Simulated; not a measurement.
# Energy ranking of ZrPb₂O₃ structures

All numbers below come from DFT PBE, scalar-relativistic, plane waves, PAW. All cells share a 420 eV cutoff and Γ-centred k meshes spaced at most about 0.3 Å⁻¹ (about 0.25 or finer for metals, 2π included). Spin is collinear in cells that carry moments; the others ran without spin or lost their moments.

Energies over the elements count from the elements' standard structures at the same level (O₂ as a molecule), with no fitted energy shifts.

These are static total energies at zero pressure. The comparison covers the computed candidates alone. These runs have no spin–orbit coupling, which can matter for Pb. The magnetic state reached may not be the lowest.

Invented guesses were relaxed alike, and ends that match in structure, energy and magnetic state were merged. ΔE counts from the first row. Coordination counts O atoms around Pb and Zr (those within 1.25 times the shortest such distance or 1.15 times the sum of covalent radii, 1.27 where that leaves under three; a plus sign parts nearer from farther groups; the shortest distance is added where it exceeds 1.18 times the sum of covalent radii). The ends were matched against large subsets of the Crystallography Open Database and the Materials Project, so a missing match doesn't prove that a structure is unreported.

```json
{"#": "1", "reached from": "ErCo3Ni2 type (P6/mmm)", "type and space group": "P6/mmm (No. 191)", "atoms": "6", "Å³/atom": "18.4", "coordination": "Zr 12 from 3.5 Å, Pb 6", "ΔE (meV/atom)": "0", "gap on mesh (eV)": "0.00", "moments": "parallel, 1.1 μB", "in databases": "no match"}
{"#": "2", "reached from": "random cell", "type and space group": "P4/mmm (No. 123)", "atoms": "6", "Å³/atom": "22.3", "coordination": "Zr 8+2 from 3.6 Å, Pb 2", "ΔE (meV/atom)": "392", "gap on mesh (eV)": "0.00", "moments": "none", "in databases": "no match"}
{"#": "3", "reached from": "random cell", "type and space group": "P6/mmm (No. 191)", "atoms": "6", "Å³/atom": "22.0", "coordination": "Zr 12+12 from 5.0 Å, Pb 6 from 2.6 Å", "ΔE (meV/atom)": "862", "gap on mesh (eV)": "0.00", "moments": "none", "in databases": "no match"}
{"#": "4", "reached from": "random cell", "type and space group": "P6/mmm (No. 191)", "atoms": "6", "Å³/atom": "20.0", "coordination": "Zr 14+12 from 5.0 Å, Pb 1", "ΔE (meV/atom)": "1087", "gap on mesh (eV)": "0.00", "moments": "none", "in databases": "no match"}
```

The lowest: Space group P6/mmm (No. 191), hexagonal, a = 6.236 Å, c = 3.274 Å. Around Zr lie 2 Zr at 3.27 Å, 12 O at 3.52 Å and 6 Pb at 3.60 Å; Pb is surrounded by 6 O at 2.43 Å, 2 Pb at 3.27 Å, 3 Pb at 3.60 Å and 3 Zr at 3.60 Å; O has 4 Pb at 2.43 Å, 6 O at 3.12–3.27 Å and 4 Zr at 3.52 Å. Its energy over the elements is −0.16 eV/atom. It lies below the elements, which doesn't yet make it stable against other compounds or structures. An observed structure of this formula, if there is one, may be missing.

```
CELL_PARAMETERS angstrom
6.23577 0.00000 0.00000
-3.11788 5.40033 0.00000
0.00000 0.00000 3.27355
ATOMIC_POSITIONS crystal
Zr 0.00000 0.00000 0.00000
Pb 0.66667 0.33333 0.00000
Pb 0.33333 0.66667 0.00000
O 0.50000 0.50000 0.50000
O 0.50000 0.00000 0.50000
O 0.00000 0.50000 0.50000
```

The second: Space group P4/mmm (No. 123), tetragonal, a = 3.938 Å, c = 8.632 Å. Zr has 4 Pb at 2.78 Å; Pb on its first site has 2 O at 2.09 Å and 4 O at 2.78 Å; around Pb on its second site lie 2 O at 2.23 Å and 4 Zr at 2.78 Å; around O on a site of symmetry 4mm lie 1 Pb at 2.09 Å and 1 Pb at 2.23 Å; 1 more site not described. Counting O atoms around Pb and Zr, the first has Zr 12 from 3.5 Å, Pb 6 and the second has Zr 8+2 from 3.6 Å, Pb 2. Cells relaxed within their symmetry can be saddle points.

```cif
data_structure
_symmetry_space_group_name_H-M 'P4/mmm'
_symmetry_Int_Tables_number 123
_cell_length_a 3.9385
_cell_length_b 3.9385
_cell_length_c 8.6324
_cell_angle_alpha 90.000
_cell_angle_beta 90.000
_cell_angle_gamma 90.000
_cell_volume 133.90
loop_
_atom_site_label
_atom_site_type_symbol
_atom_site_symmetry_multiplicity
_atom_site_Wyckoff_symbol
_atom_site_fract_x
_atom_site_fract_y
_atom_site_fract_z
_atom_site_occupancy
Zr1 Zr 1 d 0.50000 0.50000 0.50000 1
Pb1 Pb 1 a 0.00000 0.00000 0.00000 1
Pb2 Pb 1 b 0.00000 0.00000 0.50000 1
O1 O 2 g 0.00000 0.00000 0.75818 1
O2 O 1 c 0.50000 0.50000 0.00000 1
```

Some types were kept out of the candidates beforehand, so the set may lack a known form.
